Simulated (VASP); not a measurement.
# Sb: energy along a vibration (SMASS = -2)

Sb, P4/nmm (no. 129), 2 atoms in the cell. R2SCAN, energy along a line of displacements; PAW potentials Sb (PBE set).

Space group without the displacement: Im-3m (no. 229); Mode: mode at H; Step along the mode (Å): 0.01.

## Input

INCAR:
```
SYSTEM = Sb
METAGGA  = R2SCAN         ! meta-GGA
LMIXTAU  = .TRUE.       
PREC     = Accurate       ! precision mode
ENCUT    = 300            ! plane-wave cutoff, eV
EDIFF    = 1E-7           ! SCF threshold, eV
ALGO     = Normal         ! electronic algorithm
LREAL    = .FALSE.        ! projectors in reciprocal space
LASPH    = .TRUE.         ! aspherical terms in the spheres
ISMEAR   = 1              ! smearing method
SIGMA    = 0.15           ! smearing width, eV
ISYM     = 0            
LWAVE    = .FALSE.        ! write WAVECAR
LCHARG   = .FALSE.        ! write CHGCAR
IBRION   = 0              ! ionic algorithm
SMASS    = -2           
POTIM    = 1              ! step
NSW      = 9              ! ionic steps
NELMIN   = 4            
IWAVPR   = 11           
KPAR     = 2             
```

KPOINTS:
```
Automatic mesh
0
Gamma
  10 10 10
  0 0 0
```

POSCAR:
```
Sb
1.0
    3.7426817726      0.0000000000      0.0000000000
    0.0000000000      3.7426817726      0.0000000000
    0.0000000000      0.0000000000      3.7426817726
Sb
2
Direct
   -0.0053437618      0.0000000000      0.0000000000
    0.5053437618      0.5000000000      0.5000000000

    0.0050000000   0.0000000000   0.0000000000
   -0.0050000000   0.0000000000   0.0000000000
```

Commands:
```
cat potpaw_PBE.64/Sb/POTCAR > POTCAR
mpirun -np 2 vasp_std > vasp.out
```

## Result

- Harmonic frequency (THz, negative if unstable): -2.42
- Force constant (eV/Å²): -1.46
- Cubic term (eV/Å³): 0.0
- Quartic term (eV/Å⁴): 92

Energy along the mode:

| Displacement (Å) | Energy (meV) |
|---|---|
| -0.040 | 0.000 |
| -0.030 | 0.352 |
| -0.020 | 0.655 |
| -0.010 | 0.862 |
| 0.000 | 0.935 |
| 0.010 | 0.862 |
| 0.020 | 0.655 |
| 0.030 | 0.352 |
| 0.040 | 0.000 |

OSZICAR:
```
N       E                     dE             d eps       ncg     rms          rms(c)
DAV:   1    -0.240647888051E+02   -0.24065E+02   -0.27515E+03  9072   0.556E+02
DAV:   2    -0.511255806246E+02   -0.27061E+02   -0.26278E+02 13373   0.103E+02
DAV:   3    -0.518254638232E+02   -0.69988E+00   -0.68217E+00 10569   0.184E+01
DAV:   4    -0.518297168621E+02   -0.42530E-02   -0.42455E-02 10848   0.172E+00
DAV:   5    -0.518297431822E+02   -0.26320E-04   -0.26320E-04 10276   0.133E-01    0.222E+00
DAV:   6    -0.506185394111E+02    0.12112E+01   -0.17912E-01  9274   0.391E+00    0.154E+00
DAV:   7    -0.506061659105E+02    0.12374E-01   -0.58211E-02  9201   0.257E+00    0.389E-01
DAV:   8    -0.506221166005E+02   -0.15951E-01   -0.10330E-01  9254   0.291E+00    0.218E-01
DAV:   9    -0.506487767548E+02   -0.26660E-01   -0.12606E-02  9354   0.943E-01    0.109E-01
DAV:  10    -0.506463168333E+02    0.24599E-02   -0.62149E-04 10274   0.179E-01    0.104E-01
DAV:  11    -0.506567940038E+02   -0.10477E-01   -0.12285E-02  9543   0.952E-01    0.244E-02
DAV:  12    -0.506572440545E+02   -0.45005E-03   -0.71577E-04  9272   0.227E-01    0.754E-03
[... left out ...]
[... last step whole ...]
       N       E                     dE             d eps       ncg     rms          rms(c)
DAV:   1    -0.506572480083E+02   -0.25092E-03   -0.18390E-02  9843   0.829E-01    0.185E-02
DAV:   2    -0.506573437422E+02   -0.95734E-04   -0.49604E-04  9810   0.203E-01    0.935E-03
DAV:   3    -0.506573467898E+02   -0.30476E-05   -0.76874E-06 10391   0.257E-02    0.411E-03
DAV:   4    -0.506573485970E+02   -0.18073E-05   -0.29833E-06  9640   0.143E-02    0.631E-04
DAV:   5    -0.506573489436E+02   -0.34660E-06   -0.39064E-07  9337   0.488E-03    0.305E-04
DAV:   6    -0.506573488962E+02    0.47473E-07   -0.36428E-08  4791   0.149E-03
      9 T=  2441. E= -.50341886E+02 F= -.50657349E+02 E0= -.50655223E+02  EK= 0.31546E+00 SP= 0.00E+00 SK= 0.00E+00
```

VASP 6.6.1 took 528 s on 2 cores (Intel Xeon Platinum 8259CL @ 2.50GHz (Skylake/Cascade Lake)), a shared host.
